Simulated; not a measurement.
# Sr on Al(111): change of the work function, part 2 of 5

Wanted: Δφ(θ) for Sr/Al(111), starting from the hcp site.

Plane-wave DFT, PBE, built-in PAW.

So far, work function, upper face (eV): step 2 (the clean slab) 4.02.

### 3. The covered slab, k-mesh 3×3×1, coverage 0.0625 ML

System of this step: Sr/Al(111). The cell holds 65 atoms: 64 Al and 1 Sr. Cell: a = 11.455 Å, b = 11.455 Å, c = 27.834 Å, α = 90.0°, β = 90.0°, γ = 60.0°. Vacuum lies along c.

The clean slab as it ended is repeated in the plane and the adsorbate is set on one face; the cell's size fixes the coverage, and the k-mesh shrinks with it to keep the sampling density about even. Adsorbate and upper layers relax, since the dipole depends on the height.

File input.yaml:

```yaml
crystal:
  lattice:
    - [11.4551298553, 0.0, 0.0]
    - [5.7275649276, 9.9204334583, 0.0]
    - [0.0, 0.0, 27.8342072551]
  atoms:
    - { symbol: Al, position: [0.0, 0.0, 0.323343141] }
    - { symbol: Al, position: [0.0833333333, 0.0833333333, 0.4073501532] }
    - { symbol: Al, position: [0.1666666667, 0.1666666667, 0.4894682145] }
    - { symbol: Al, position: [0.0, 0.0, 0.5733057935] }
    - { symbol: Al, position: [0.0, 0.25, 0.323343141] }
    - { symbol: Al, position: [0.0833333333, 0.3333333333, 0.4073501532] }
    - { symbol: Al, position: [0.1666666667, 0.4166666667, 0.4894682145] }
    - { symbol: Al, position: [0.0, 0.25, 0.5733057935] }
    - { symbol: Al, position: [0.0, 0.5, 0.323343141] }
    - { symbol: Al, position: [0.0833333333, 0.5833333333, 0.4073501532] }
    - { symbol: Al, position: [0.1666666667, 0.6666666667, 0.4894682145] }
    - { symbol: Al, position: [0.0, 0.5, 0.5733057935] }
    - { symbol: Al, position: [0.0, 0.75, 0.323343141] }
    - { symbol: Al, position: [0.0833333333, 0.8333333333, 0.4073501532] }
    - { symbol: Al, position: [0.1666666667, 0.9166666667, 0.4894682145] }
    - { symbol: Al, position: [0.0, 0.75, 0.5733057935] }
    - { symbol: Al, position: [0.25, 0.0, 0.323343141] }
    - { symbol: Al, position: [0.3333333333, 0.0833333333, 0.4073501532] }
    - { symbol: Al, position: [0.4166666667, 0.1666666667, 0.4894682145] }
    - { symbol: Al, position: [0.25, 0.0, 0.5733057935] }
    - { symbol: Al, position: [0.25, 0.25, 0.323343141] }
    - { symbol: Al, position: [0.3333333333, 0.3333333333, 0.4073501532] }
    - { symbol: Al, position: [0.4166666667, 0.4166666667, 0.4894682145] }
    - { symbol: Al, position: [0.25, 0.25, 0.5733057935] }
    - { symbol: Al, position: [0.25, 0.5, 0.323343141] }
    - { symbol: Al, position: [0.3333333333, 0.5833333333, 0.4073501532] }
    - { symbol: Al, position: [0.4166666667, 0.6666666667, 0.4894682145] }
    - { symbol: Al, position: [0.25, 0.5, 0.5733057935] }
    - { symbol: Al, position: [0.25, 0.75, 0.323343141] }
    - { symbol: Al, position: [0.3333333333, 0.8333333333, 0.4073501532] }
    - { symbol: Al, position: [0.4166666667, 0.9166666667, 0.4894682145] }
    - { symbol: Al, position: [0.25, 0.75, 0.5733057935] }
    - { symbol: Al, position: [0.5, 0.0, 0.323343141] }
    - { symbol: Al, position: [0.5833333333, 0.0833333333, 0.4073501532] }
    - { symbol: Al, position: [0.6666666667, 0.1666666667, 0.4894682145] }
    - { symbol: Al, position: [0.5, 0.0, 0.5733057935] }
    - { symbol: Al, position: [0.5, 0.25, 0.323343141] }
    - { symbol: Al, position: [0.5833333333, 0.3333333333, 0.4073501532] }
    - { symbol: Al, position: [0.6666666667, 0.4166666667, 0.4894682145] }
    - { symbol: Al, position: [0.5, 0.25, 0.5733057935] }
    - { symbol: Al, position: [0.5, 0.5, 0.323343141] }
    - { symbol: Al, position: [0.5833333333, 0.5833333333, 0.4073501532] }
    - { symbol: Al, position: [0.6666666667, 0.6666666667, 0.4894682145] }
    - { symbol: Al, position: [0.5, 0.5, 0.5733057935] }
    - { symbol: Al, position: [0.5, 0.75, 0.323343141] }
    - { symbol: Al, position: [0.5833333333, 0.8333333333, 0.4073501532] }
    - { symbol: Al, position: [0.6666666667, 0.9166666667, 0.4894682145] }
    - { symbol: Al, position: [0.5, 0.75, 0.5733057935] }
    - { symbol: Al, position: [0.75, 0.0, 0.323343141] }
    - { symbol: Al, position: [0.8333333333, 0.0833333333, 0.4073501532] }
    - { symbol: Al, position: [0.9166666667, 0.1666666667, 0.4894682145] }
    - { symbol: Al, position: [0.75, 0.0, 0.5733057935] }
    - { symbol: Al, position: [0.75, 0.25, 0.323343141] }
    - { symbol: Al, position: [0.8333333333, 0.3333333333, 0.4073501532] }
    - { symbol: Al, position: [0.9166666667, 0.4166666667, 0.4894682145] }
    - { symbol: Al, position: [0.75, 0.25, 0.5733057935] }
    - { symbol: Al, position: [0.75, 0.5, 0.323343141] }
    - { symbol: Al, position: [0.8333333333, 0.5833333333, 0.4073501532] }
    - { symbol: Al, position: [0.9166666667, 0.6666666667, 0.4894682145] }
    - { symbol: Al, position: [0.75, 0.5, 0.5733057935] }
    - { symbol: Al, position: [0.75, 0.75, 0.323343141] }
    - { symbol: Al, position: [0.8333333333, 0.8333333333, 0.4073501532] }
    - { symbol: Al, position: [0.9166666667, 0.9166666667, 0.4894682145] }
    - { symbol: Al, position: [0.75, 0.75, 0.5733057935] }
    - { symbol: Sr, position: [0.1666666667, 0.1666666667, 0.676656859] }
kpoints:
  mp_grid: { grid: [3, 3, 1] }
hamiltonian:
  xc: pbe
scf:
  occupations: { method: fermi_dirac, width: 0.1 }
  convergence: { dr2_threshold: 1.0e-08 }
efield:
  axis: 3
  dipole_correction: true
  ramp_position: 0.97
  ramp_width: 0.06
relax:
  f_tol: 0.02
  max_steps: 60
  constraints:
    - { sites: [0, 1, 4, 5, 8, 9, 12, 13, 16, 17, 20, 21, 24, 25, 28, 29, 32, 33, 36, 37, 40, 41, 44, 45, 48, 49, 52, 53, 56, 57, 60, 61] }
output:
  bader: true
  write_potential: true
  write_density: true
  volumetric_format: npy
```

On the command line:

```bash
$ dft run input.yaml --threads 4 --pin off --max-ram 6144MiB --backend cpu --events-out ev --progress --plain --runs-dir out
```

Numbers of over 12 decimals in the logs are rounded to 6 here.

The log of the run:

```text
[...]
Crystal: 65 atoms, lattice volume = 3163.075 Å³
Basis set: ecut = 420 eV, 61803 PW (Γ), exchange–correlation on 160×160×384 points (8 copies of the dense FFT grid, shifted against one another)
Bands: 166, of which v1, the nominal top of the filled ones, is band 101 counted from 1 (100 counted from 0)
Symmetry: 6 space group operations
[...]
k-points: 3 of 9 (time reversal used)
[...]
SCF iter   1: F=—  HF=-37932.937811 eV  |F-HF|=—  |Δ(HF+E_count)|=         —  Δρ=1.35e-3  dr2=6.49e-1  ethr=1.77e-3  p=0.700 e·Å  D=4.01e-2 V/Å  ΔV_dip=-1.11 eV  dr2_dipole=1.88e-2  V_vac-E_F(+/−)=2.83/3.94 eV  ⟨swp⟩=16.0  Hψ=4018  notcnv=0  defer=19
[...]
SCF iter   9: F=-37932.922538 eV  HF=-37932.922538 eV  |F-HF|=1.60e-9  |Δ(HF+E_count)|=   4.09e-8  Δρ=1.30e-7  dr2=1.70e-9  ethr=4.95e-12  p=0.797 e·Å  D=4.56e-2 V/Å  ΔV_dip=-1.27 eV  dr2_dipole=1.01e-11  V_vac-E_F(+/−)=2.76/4.03 eV  ⟨swp⟩=11.7  Hψ=3538  notcnv=0
SCF 1 converged in 9 iterations: F = -37932.922538 eV  dr2 = 1.70e-9
[...]
relax step   1: F+E_penalty+E_count = -37932.92253762 eV  Δ(F+E_penalty+E_count) = +0.000e0 eV  max|allowed force component| = 5.664e-1 eV/Å  Δτ_max = 0.0000 Å  (9 SCF iters, accepted)
[...]
SCF iter   8: F=-37933.003161 eV  HF=-37933.003161 eV  |F-HF|=9.87e-9  |Δ(HF+E_count)|=   5.27e-8  Δρ=1.93e-7  dr2=3.56e-9  ethr=4.95e-12  p=0.804 e·Å  D=4.60e-2 V/Å  ΔV_dip=-1.28 eV  dr2_dipole=3.45e-12  V_vac-E_F(+/−)=2.76/4.04 eV  ⟨swp⟩=11.7  Hψ=3799  notcnv=0
SCF 2 converged in 8 iterations: F = -37933.003161 eV  dr2 = 3.56e-9
[...]
relax step   2: F+E_penalty+E_count = -37933.00316132 eV  Δ(F+E_penalty+E_count) = -8.062e-2 eV  max|allowed force component| = 3.148e-1 eV/Å  Δτ_max = 0.1604 Å  (8 SCF iters, accepted)
SCF iter   1: F=—  HF=-37933.026440 eV  |F-HF|=—  |Δ(HF+E_count)|=         —  Δρ=8.34e-4  dr2=9.36e-2  ethr=1.41e-4  p=0.804 e·Å  D=4.60e-2 V/Å  ΔV_dip=-1.28 eV  dr2_dipole=1.05e-2  V_vac-E_F(+/−)=2.76/4.04 eV  ⟨swp⟩=6.7  Hψ=2088  notcnv=0  defer=17
[...]
SCF iter   8: F=-37933.016858 eV  HF=-37933.016858 eV  |F-HF|=3.86e-9  |Δ(HF+E_count)|=   5.30e-8  Δρ=1.47e-7  dr2=2.24e-9  ethr=4.95e-12  p=0.806 e·Å  D=4.61e-2 V/Å  ΔV_dip=-1.28 eV  dr2_dipole=1.71e-11  V_vac-E_F(+/−)=2.76/4.05 eV  ⟨swp⟩=11.7  Hψ=3642  notcnv=0
SCF 3 converged in 8 iterations: F = -37933.016858 eV  dr2 = 2.24e-9
relax step   3: F+E_penalty+E_count = -37933.01685784 eV  Δ(F+E_penalty+E_count) = -1.370e-2 eV  max|allowed force component| = 1.954e-1 eV/Å  Δτ_max = 0.1397 Å  (8 SCF iters, accepted)
SCF iter   1: F=—  HF=-37933.021773 eV  |F-HF|=—  |Δ(HF+E_count)|=         —  Δρ=2.62e-4  dr2=1.22e-2  ethr=2.59e-5  p=0.806 e·Å  D=4.61e-2 V/Å  ΔV_dip=-1.28 eV  dr2_dipole=1.17e-3  V_vac-E_F(+/−)=2.76/4.05 eV  ⟨swp⟩=3.3  Hψ=1303  notcnv=0  defer=22
[...]
SCF iter   7: F=-37933.021294 eV  HF=-37933.021294 eV  |F-HF|=1.39e-8  |Δ(HF+E_count)|=   5.57e-8  Δρ=3.46e-7  dr2=9.28e-9  ethr=4.95e-12  p=0.806 e·Å  D=4.61e-2 V/Å  ΔV_dip=-1.28 eV  dr2_dipole=6.77e-11  V_vac-E_F(+/−)=2.76/4.05 eV  ⟨swp⟩=11.7  Hψ=3846  notcnv=0
SCF 4 converged in 7 iterations: F = -37933.021294 eV  dr2 = 9.28e-9
relax step   4: F+E_penalty+E_count = -37933.02129416 eV  Δ(F+E_penalty+E_count) = -4.436e-3 eV  max|allowed force component| = 1.178e-2 eV/Å  Δτ_max = 0.0331 Å  (7 SCF iters, accepted)
NSCF: frozen V_eff on 3 k-points
[...]
SCF converged after 7 iterations
Free energy (F): -37933.021294 eV
[...]
Internal energy: -37932.028835 eV  (E = F + TS)
E sigma→0 (E₀):  -37932.525065 eV
Entropy (-TS):   -0.992459 eV (-15.269 meV/atom)
Fermi energy:    0.565136 eV
Dipole field:    D = 0.046119 V/Å  (p = 0.806164 e·Å, saw-weighted, corrected)
Work function:   Φ+ = 2.7623 eV   Φ− = 4.0460 eV
[...]
--- Forces (eV/Å), atoms counted from 1 ---
  atom   1  Al     0.01275690     0.00736520    -0.00061851
  atom   2  Al     0.01241931     0.00717029    -0.01513111
  atom   3  Al    -0.00000000     0.00000000     0.00617983
  atom   4  Al     0.00250154     0.00144427    -0.00333321
  atom   5  Al     0.02385828    -0.01377459    -0.04528438
  atom   6  Al     0.00000000    -0.01434059    -0.01513111
  atom   7  Al    -0.00412638     0.01121590    -0.00875924
  atom   8  Al     0.00820761    -0.00473867     0.00895722
  atom   9  Al     0.00000000    -0.01473039    -0.00061851
  atom  10  Al    -0.00578130     0.00177832     0.00485748
  atom  11  Al     0.00203135    -0.00117280    -0.00256446
  atom  12  Al     0.00000000    -0.00288853    -0.00333321
  atom  13  Al     0.00339771    -0.00196167     0.01270035
  atom  14  Al    -0.00443072     0.00411759     0.00485748
  atom  15  Al    -0.01177645    -0.00203440    -0.00875924
  atom  16  Al     0.00375375    -0.00216723     0.00115550
  atom  17  Al    -0.00000000     0.02754917    -0.04528438
  atom  18  Al    -0.01241931     0.00717029    -0.01513111
  atom  19  Al     0.00765007    -0.00918150    -0.00875924
  atom  20  Al    -0.00000000     0.00947733     0.00895722
  atom  21  Al    -0.02385828    -0.01377459    -0.04528438
  atom  22  Al    -0.02420658    -0.01397567     0.02678221
  atom  23  Al     0.00853481     0.00492757    -0.00201477
  atom  24  Al    -0.00820761    -0.00473867     0.00895722
  atom  25  Al    -0.00015651     0.00582545     0.00708358
  atom  26  Al    -0.01251115     0.00722331    -0.01267242
  atom  27  Al     0.00000000    -0.00985515    -0.00201477
  atom  28  Al     0.00283905     0.00338174     0.00352800
  atom  29  Al    -0.00512325    -0.00277718     0.00708358
  atom  30  Al    -0.00000000     0.02795135     0.02678221
  atom  31  Al     0.01177645    -0.00203440    -0.00875924
  atom  32  Al    -0.00150915    -0.00414956     0.00352800
  atom  33  Al    -0.01275690     0.00736520    -0.00061851
  atom  34  Al    -0.00135058    -0.00589591     0.00485748
  atom  35  Al    -0.00000000     0.00234561    -0.00256446
  atom  36  Al    -0.00250154     0.00144427    -0.00333321
  atom  37  Al     0.00496673    -0.00304827     0.00708358
  atom  38  Al     0.00000000    -0.01444663    -0.01267242
  atom  39  Al    -0.00853481     0.00492757    -0.00201477
  atom  40  Al     0.00434820     0.00076782     0.00352800
[...]
atom  54  Al     0.02420658    -0.01397567     0.02678221
  atom  55  Al     0.00412638     0.01121590    -0.00875924
  atom  56  Al    -0.00434820     0.00076782     0.00352800
  atom  57  Al     0.00015651     0.00582545     0.00708358
  atom  58  Al     0.00578130     0.00177832     0.00485748
  atom  59  Al     0.00000000    -0.00392331    -0.00323837
  atom  60  Al    -0.00283905     0.00338174     0.00352800
  atom  61  Al    -0.00339771    -0.00196167     0.01270035
  atom  62  Al     0.00000000    -0.00000000     0.04085080
  atom  63  Al     0.00339768     0.00196165    -0.00323837
  atom  64  Al    -0.00375375    -0.00216723     0.00115550
  atom  65  Sr     0.00000000    -0.00000000     0.00987859
  max |Σ_I F_I| component: 3.52e-5 eV/Å
--- Band table (eV) ---
  k-point 0: bands = [... 97 lower, 0.6380, 0.6380, 0.6534, 0.8270, 0.8270, 0.8587, 0.8641, 0.8730, ... 61 higher]
  k-point 1: bands = [... 97 lower, 0.3466, 0.3581, 0.3836, 0.5276, 0.6164, 0.6494, 0.7933, 0.7968, ... 61 higher]
  k-point 2: bands = [... 97 lower, 0.3865, 0.4205, 0.4918, 0.5039, 0.5267, 0.5433, 0.5460, 0.5534, ... 61 higher]
--- Relaxed structure (4 steps of the walk, 4 accepted, 0 SCFs on fresh bases) ---
  F+E_penalty+E_count = -37933.02129416 eV   max|allowed force component| = 1.178e-2 eV/Å
  atoms:
    - { symbol: Al, position: [-3.088697389026808e-17, -3.0886973890268095e-17, 0.323343] }
    - { symbol: Al, position: [0.083333, 0.083333, 0.407350] }
    - { symbol: Al, position: [0.166667, 0.166667, 0.489080] }
    - { symbol: Al, position: [0.000269131, 0.000269131, 0.576542] }
    - { symbol: Al, position: [-4.163336342344337e-17, 0.250000, 0.323343] }
    - { symbol: Al, position: [0.083333, 0.333333, 0.407350] }
    - { symbol: Al, position: [0.165410, 0.417705, 0.489941] }
    - { symbol: Al, position: [-0.00562165, 0.252811, 0.571469] }
    - { symbol: Al, position: [-5.551115123125783e-17, 0.500000, 0.323343] }
    - { symbol: Al, position: [0.083333, 0.583333, 0.407350] }
    - { symbol: Al, position: [0.166410, 0.666795, 0.489602] }
    - { symbol: Al, position: [0.000269131, 0.499462, 0.576542] }
    - { symbol: Al, position: [-5.551115123125783e-17, 0.75, 0.323343] }
    - { symbol: Al, position: [0.083333, 0.833333, 0.407350] }
    - { symbol: Al, position: [0.165410, 0.916885, 0.489941] }
    - { symbol: Al, position: [-0.000255642, 0.750128, 0.573898] }
    - { symbol: Al, position: [0.250000, -3.088697389016712e-17, 0.323343] }
    - { symbol: Al, position: [0.333333, 0.083333, 0.407350] }
    - { symbol: Al, position: [0.417705, 0.165410, 0.489941] }
    - { symbol: Al, position: [0.252811, -0.00562165, 0.571469] }
    - { symbol: Al, position: [0.250000, 0.250000, 0.323343] }
    - { symbol: Al, position: [0.333333, 0.333333, 0.407350] }
    - { symbol: Al, position: [0.416417, 0.416417, 0.489381] }
    - { symbol: Al, position: [0.252811, 0.252811, 0.571469] }
    - { symbol: Al, position: [0.250000, 0.500000, 0.323343] }
    - { symbol: Al, position: [0.333333, 0.583333, 0.407350] }
    - { symbol: Al, position: [0.416417, 0.667166, 0.489381] }
    - { symbol: Al, position: [0.249911, 0.500959, 0.573626] }
    - { symbol: Al, position: [0.250000, 0.75, 0.323343] }
    - { symbol: Al, position: [0.333333, 0.833333, 0.407350] }
    - { symbol: Al, position: [0.417705, 0.916885, 0.489941] }
    - { symbol: Al, position: [0.249911, 0.749130, 0.573626] }
    - { symbol: Al, position: [0.500000, -3.088697388996517e-17, 0.323343] }
    - { symbol: Al, position: [0.583333, 0.083333, 0.407350] }
    - { symbol: Al, position: [0.666795, 0.166410, 0.489602] }
    - { symbol: Al, position: [0.499462, 0.000269131, 0.576542] }
    - { symbol: Al, position: [0.500000, 0.250000, 0.323343] }
    - { symbol: Al, position: [0.583333, 0.333333, 0.407350] }
    - { symbol: Al, position: [0.667166, 0.416417, 0.489381] }
    - { symbol: Al, position: [0.500959, 0.249911, 0.573626] }
[...]
- { symbol: Al, position: [0.750000, 0.250000, 0.323343] }
    - { symbol: Al, position: [0.833333, 0.333333, 0.407350] }
    - { symbol: Al, position: [0.916885, 0.417705, 0.489941] }
    - { symbol: Al, position: [0.749130, 0.249911, 0.573626] }
    - { symbol: Al, position: [0.750000, 0.500000, 0.323343] }
    - { symbol: Al, position: [0.833333, 0.583333, 0.407350] }
    - { symbol: Al, position: [0.916813, 0.666373, 0.490195] }
    - { symbol: Al, position: [0.749130, 0.500959, 0.573626] }
    - { symbol: Al, position: [0.750000, 0.75, 0.323343] }
    - { symbol: Al, position: [0.833333, 0.833333, 0.407350] }
    - { symbol: Al, position: [0.916813, 0.916813, 0.490195] }
    - { symbol: Al, position: [0.750128, 0.750128, 0.573898] }
    - { symbol: Sr, position: [0.166667, 0.166667, 0.667062] }
--- Bader charges: 65 sites ---
  site symbol  charge [e]  shift [e]
     0     Al      0.0222     0.0000
     1     Al     -0.0180     0.0000
     2     Al      0.0061     0.0000
     3     Al     -0.0129     0.0000
     4     Al      0.0140     0.0000
     5     Al     -0.0180     0.0000
     6     Al     -0.0103     0.0000
     7     Al     -0.2179     0.0000
     8     Al      0.0222     0.0000
     9     Al     -0.0215     0.0000
    10     Al     -0.0303     0.0000
    11     Al     -0.0129     0.0000
    12     Al      0.0228     0.0000
    13     Al     -0.0215     0.0000
    14     Al     -0.0103     0.0000
    15     Al      0.0006     0.0000
    16     Al      0.0140     0.0000
    17     Al     -0.0180     0.0000
    18     Al     -0.0103     0.0000
    19     Al     -0.2179     0.0000
    20     Al      0.0140     0.0000
    21     Al     -0.0238     0.0000
    22     Al     -0.0261     0.0000
    23     Al     -0.2179     0.0000
    24     Al      0.0252     0.0000
    25     Al     -0.0288     0.0000
    26     Al     -0.0261     0.0000
    27     Al     -0.0033     0.0000
    28     Al      0.0252     0.0000
    29     Al     -0.0238     0.0000
    30     Al     -0.0103     0.0000
    31     Al     -0.0033     0.0000
    32     Al      0.0222     0.0000
    33     Al     -0.0215     0.0000
    34     Al     -0.0303     0.0000
    35     Al     -0.0129     0.0000
    36     Al      0.0252     0.0000
    37     Al     -0.0288     0.0000
    38     Al     -0.0261     0.0000
    39     Al     -0.0033     0.0000
[...]
53     Al     -0.0238     0.0000
    54     Al     -0.0103     0.0000
    55     Al     -0.0033     0.0000
    56     Al      0.0252     0.0000
    57     Al     -0.0215     0.0000
    58     Al     -0.0344     0.0000
    59     Al     -0.0033     0.0000
    60     Al      0.0228     0.0000
    61     Al     -0.0301     0.0000
    62     Al     -0.0344     0.0000
    63     Al      0.0006     0.0000
    64     Sr      1.0467     0.0000
  estimated error of the sums over rays = 3.4e-4 e
```

It took 5.1 min on 4 threads of Arm Neoverse V2, shared host; peak memory 5.2 GiB; 20 min of CPU time.

Step by step:

```
step  energy less that of the first step (eV)  largest force component (eV/Å)
   1                                   0.0000                          0.5664
   2                                  -0.0806                          0.3148
   3                                  -0.0943                          0.1954
   4                                  -0.0988                          0.0118
```

The run keeps the 6 symmetry operations that it works with, so distortions that break them were not tested.

The atoms that moved most (Å):

```
atom      dx      dy      dz  length
Sr65   0.000   0.000  -0.267   0.267
Al12   0.000  -0.005   0.090   0.090
Al36  -0.005   0.003   0.090   0.090
 Al4   0.005   0.003   0.090   0.090
Al20   0.000  -0.056  -0.051   0.076
 Al8  -0.048   0.028  -0.051   0.076
Al24   0.048   0.028  -0.051   0.076
Al63   0.003   0.001   0.020   0.020
```

This step gave:

* energy at zero smearing: -37932.5251 eV
* work function, upper face: 2.762 eV
* work function, lower face: 4.046 eV
* dipole along the normal: 0.8062 e·Å
* step between the vacuum levels: -1.284 eV

Running mean over 2.338 Å of the planar mean; the ramp of the sawtooth is left out. The electron's electrostatic potential energy less the Fermi level by z:

z (Å), electron's electrostatic potential energy less the Fermi level (eV) and a bar from the least value:
```
        4       4.05 ##############################
        5       4.04 ##############################
        6       3.95 ##############################
        7       2.94 ##########################
        8      -1.35 ############
        9      -4.39 #
       10      -4.57 #
       11      -4.60 
       12      -4.74 
       13      -4.73 
       14      -4.60 
       15      -4.56 #
       16      -4.37 #
       17      -1.60 ###########
       18       1.45 #####################
       19       1.86 #######################
       20       2.41 ########################
       21       2.71 #########################
       22       2.75 ##########################
       23       2.76 ##########################
       24       2.76 ##########################
```

The relaxation took 4 steps and lowered the energy by 0.099 eV; the largest force on the free atoms ends at 0.012 eV/Å.

The covered face has 2.76 eV, -1.26 eV against the clean one; the bare back face has moved by +0.03 eV, a measure of how thin the slab is.

(Part 2 of 5 ends here.)

[Logs are printed without paths, hosts, clocks, repeated set-up lines and the standing remarks that a program may print on its own settings, such as how far it seeks lower states.]

[Hosts, paths, dates, database ids (printed as entryN), source tags and the programs' standing remarks are cut or masked in the printed files.]

[Maps of the electrostatic potential energy from the program leave out the sawtooth potential of an applied field or a dipole correction, so their vacuum need not be flat; planar profiles and work functions include it.]
